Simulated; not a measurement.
# FeBiO$_{3}$ in the program, single run

Run with:

```bash
dft run input.yaml --threads 1 --pin off --max-ram 2560MiB --backend cpu --events-out ev --progress --plain --runs-dir out
```

Input:

```yaml
crystal:
  lattice:
    - [3.9693361, 0.0, 0.0]
    - [0.0, 3.9693361, 0.0]
    - [0.0, 0.0, 3.9693361]
  atoms:
    - { symbol: Fe, position: [0.0, 0.0, 0.0], spin: 3.5 }
    - { symbol: O, position: [0.5, 0.0, 0.0] }
    - { symbol: O, position: [0.0, 0.5, 0.0] }
    - { symbol: O, position: [0.0, 0.0, 0.5] }
    - { symbol: Bi, position: [0.5, 0.5, 0.5] }
kpoints:
  mp_grid: { grid: [5, 5, 5], shift: [0, 0, 0] }
magnetization:
  spin_polarized: true
scf:
  occupations: { method: gaussian, width: 0.0787 }
  max_iter: 60
hamiltonian:
  pseudopotentials: { kind: paw }
  xc: pbe
  hubbard: { sites: [{ species: Fe, l: d, u_eff: 40.0 }] }
basis:
  ecutwfc: 420
output:
  forces: true
  stress: true
  eigenvalues: true
```

Origin of the cell: a known structure type with other elements, at an estimated volume, so it need not be a known compound.

Output (shortened):

```
Fe: projections on atomic orbitals take those of the free atom [Ne] 3s2 3p6 3d6 4s2, of charge +0.00 (hamiltonian.pseudopotentials.projection_atoms); the dataset's partial waves leave at most […]
O: projections on atomic orbitals take those of the free atom [He] 2s2 2p4, of charge +0.00 (hamiltonian.pseudopotentials.projection_atoms); the dataset's partial waves leave at most 1.9e-8 o […]
Bi: projections on atomic orbitals take those of the free atom [Xe 4f14] 5d10 6s2 6p3, of charge +0.00 (hamiltonian.pseudopotentials.projection_atoms); the dataset's partial waves leave at mo […]
Pseudopotentials: kind: paw
Pseudopotential: Fe, paw, valence charge 16, recommended cutoff 420 eV (normal), Fe.paw
Pseudopotential: O, paw, valence charge 6, recommended cutoff 420 eV (normal), O.paw
Pseudopotential: Bi, paw, valence charge 15, recommended cutoff 420 eV (normal), Bi.paw
Functional definition: PBE
  exchange = pbe_x(kappa = kappa, mu = beta*pi^2/3)
  correlation = pbe_c(beta = beta)
Crystal: 5 atoms, lattice volume = 62.539 Å³
Basis set: ecut = 420 eV, 1213 PW (Γ), exchange–correlation on 54×54×54 points (8 copies of the dense FFT grid, shifted against one another)
[… 12 lines left out …]
Initial density: superposition of atomic densities (chi_scale 0.1, normalization cell, long waves kept (reshape's long-wave potential 0.01 eV rms))
Starting moments: Σ|m| = 3.5 μB on 1 of 5 sites
Functional: x = pbe(κ = 0.804, μ = 0.219515), c = pbe(β = 0.066725)
SCF iter   1: F=—  HF=-18564.004808 eV  Δρ=1.06e-1  dr2=4.24e0  dr2_m=4.15e0  M=5.000 μB ∫|m|=5.000 μB
SCF iter   2: F=—  HF=-18565.273521 eV  Δρ=2.49e-2  dr2=1.15e0  dr2_m=8.04e-3  M=5.000 μB ∫|m|=5.008 μB  defer=33
SCF iter   3: F=—  HF=-18567.284871 eV  Δρ=1.38e-2  dr2=2.37e-1  dr2_m=2.84e-3  M=5.000 μB ∫|m|=5.036 μB  defer=50
SCF iter   4: F=—  HF=-18568.362399 eV  Δρ=3.39e-3  dr2=2.10e-2  dr2_m=7.06e-4  M=5.000 μB ∫|m|=5.062 μB  defer=54
[… 5 lines left out …]
SCF iter  10: F=—  HF=-18569.571710 eV  Δρ=1.08e-4  dr2=6.66e-6  dr2_m=4.19e-6  M=5.000 μB ∫|m|=5.146 μB  defer=50
SCF iter  11: F=—  HF=-18569.571713 eV  Δρ=1.89e-5  dr2=1.10e-7  dr2_m=1.06e-7  M=5.000 μB ∫|m|=5.148 μB  defer=50
SCF iter  12: F=-18569.571713 eV  HF=-18569.571713 eV  Δρ=3.59e-6  dr2=2.55e-9  dr2_m=4.30e-9  M=5.000 μB ∫|m|=5.148 μB
SCF iter  13: F=-18569.571713 eV  HF=-18569.571713 eV  Δρ=8.30e-7  dr2=1.90e-10  dr2_m=2.19e-10  M=5.000 μB ∫|m|=5.148 μB
SCF 1 converged in 13 iterations: F = -18569.571713 eV  dr2 = 1.90e-10
SCF converged after 13 iterations
an eigenvalue changed by more than its tolerance at an iteration that met the thresholds in force, so the SCF went on 1 time: the last check found none over its tolerance
Magnetization: 5.0000 μB (27.0000 up, 22.0000 down)
Absolute magnetization: 5.1480 μB (∫|ρ↑−ρ↓|, with the PAW one-centre terms)
Spin contamination: 0.0078 ħ² per cell (⟨S²⟩ above its minimum at these occupations)
Per-site moments (μB) at R_I (Å): [(4.491474, 0.818676), (-0.020149, 0.818676), (-0.020149, 0.818676), (-0.020149, 0.818676), (0.004195, 1.157782)]
[… 24 lines left out …]
  atom   2  O      0.000000    -0.000000     0.000000
  atom   3  O      0.000000    -0.000000     0.000000
  atom   4  O      0.000000    -0.000000    -0.000000
  atom   5  Bi    -0.000000     0.000000     0.000000
  max |Σ_I F_I| component: 0.0 eV/Å
--- Stress (GPa, compression-positive) ---
       11.060104      -0.000000       0.000000
       -0.000000      11.060104       0.000000
        0.000000       0.000000      11.060104
  P = ⅓ Tr σ = 11.0601 GPa (110.601 kbar)
Occupation matrices written to <dir>
```

Task: What is wrong with this input?

Result: It holds an enormous U: `hamiltonian.hubbard` typed as { sites: [{ species: Fe, l: d, u_eff: 40.0 }] }. Self-consistency was reached. Its numbers aren't properties of the system.

It ran for 3.4 s on 1 thread of Intel(R) Xeon(R) 6975P-C (Granite Rapids), with other jobs on the host, peak memory 0.39 GiB, from the program's own first density.
